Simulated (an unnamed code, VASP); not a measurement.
## AlH3: VASP beside the unnamed code

INCAR

```
ALGO = Normal
EDIFF = 1E-6
ENCUT = 520
GGA = PE
ISIF = 2
ISMEAR = 0
LASPH = T
LCHARG = F
LREAL = F
LWAVE = F
NBANDS = 16
NELM = 60
PREC = Accurate
SIGMA = 0.02
```

File KPOINTS:

```
k-points
0
Gamma
  6 6 8
```

The input POSCAR:

```
AlH3
1.0
    4.7174199544      0.0000000000      0.0000000000
    0.0000000000      4.7174199544      0.0000000000
    0.0000000000      0.0000000000      3.4297911917
Al H
2 6
Direct
    0.5000000000      0.5000000000      0.0000000000
    0.0000000000      0.0000000000      0.0000000000
    0.8117695608      0.3117695608      0.0000000000
    0.6882304392      0.8117695608      0.0000000000
    0.5000000000      0.5000000000      0.5000000000
    0.1882304392      0.6882304392      0.0000000000
    0.3117695608      0.1882304392      0.0000000000
    0.0000000000      0.0000000000      0.5000000000
```

Input for the unnamed code:

```yaml
crystal:
  lattice:
    - [4.7174199544, 0.0, 0.0]
    - [0.0, 4.7174199544, 0.0]
    - [0.0, 0.0, 3.4297911917]
  atoms:
    - { symbol: Al, position: [0.5, 0.5, 0.0] }
    - { symbol: Al, position: [0.0, 0.0, 0.0] }
    - { symbol: H, position: [0.8117695608, 0.3117695608, 0.0] }
    - { symbol: H, position: [0.6882304392, 0.8117695608, 0.0] }
    - { symbol: H, position: [0.5, 0.5, 0.5] }
    - { symbol: H, position: [0.1882304392, 0.6882304392, 0.0] }
    - { symbol: H, position: [0.3117695608, 0.1882304392, 0.0] }
    - { symbol: H, position: [0.0, 0.0, 0.5] }
basis:
  ecutwfc: 420
kpoints:
  mp_grid: { grid: [6, 6, 8] }
  band_path:
    path:
      - [[0.0, 0.0, 0.0], [0.0, 0.5, 0.0], [0.5, 0.5, 0.0], [0.0, 0.0, 0.0], [0.0, 0.0, 0.5], [0.0, 0.5, 0.5], [0.5, 0.5, 0.5], [0.0, 0.0, 0.5]]
      - [[0.0, 0.5, 0.0], [0.0, 0.5, 0.5]]
      - [[0.5, 0.5, 0.0], [0.5, 0.5, 0.5]]
    npoints: 14
hamiltonian:
  xc: pbe
scf:
  occupations: { method: gaussian, width: 0.02 }
  n_extra_bands: 20
output:
  forces: true
  stress: true
  eigenvalues: true
  populations: true
  dos: { projected: true, de: 0.02, nscf_kmesh: { grid: [9, 9, 12] } }
  bader: true
  write_density: true
  write_potential: true
  elf: true
  volumetric_format: npy
```

The cell was built by a generator and needn't be a form met in nature.

Alike in both runs: task single point; functional PBE; k mesh 6 × 6 × 8; occupations gaussian, width 0.02 eV; no spin polarisation.

|  | VASP | unnamed code |
| --- | --- | --- |
| version | VASP 6.6.1 | unnamed code |
| potentials or method | VASP PAW PBE potentials, release 64 (Al, H) | scalar-relativistic, plane waves, PAW |
| plane-wave cutoff (eV) | 520 | 420 |
| valence electrons in the cell | 12 | 12 |

VASP gave:

```
gap on the k mesh at the Fermi level (eV)       : 0.80
least direct gap on the mesh (eV)               : 1.44
pressure (GPa)                                  : -0.2
largest component of the traceless stress (GPa) : 0.06
```

Problem. Estimate the unnamed code's values.

Solution. gap on the k mesh at the Fermi level (eV): 0.81; least direct gap on the mesh (eV): 1.45; pressure (GPa): 0.0; largest component of the traceless stress (GPa): 0.06.

A k mesh can miss the band edges.

Run times:

|  | VASP | unnamed code |
| --- | --- | --- |
| wall time | not given | 73 s |
| run on | 1 core | 1 thread |
| processor | AMD EPYC 9R45 (Zen 5) | Arm Neoverse V1 |
| launch command | `mpirun -np 1 vasp_std > vasp.out` | `dft run input.yaml --threads 1 --pin off --max-ram 2048MiB --backend cpu --events-out ev --progress --plain --runs-dir out` |

Each run was timed once on a host shared with other jobs, which can slow it. A run may also have computed things that aren't shown. The unnamed code was a development build. These times show the scale of the cost.
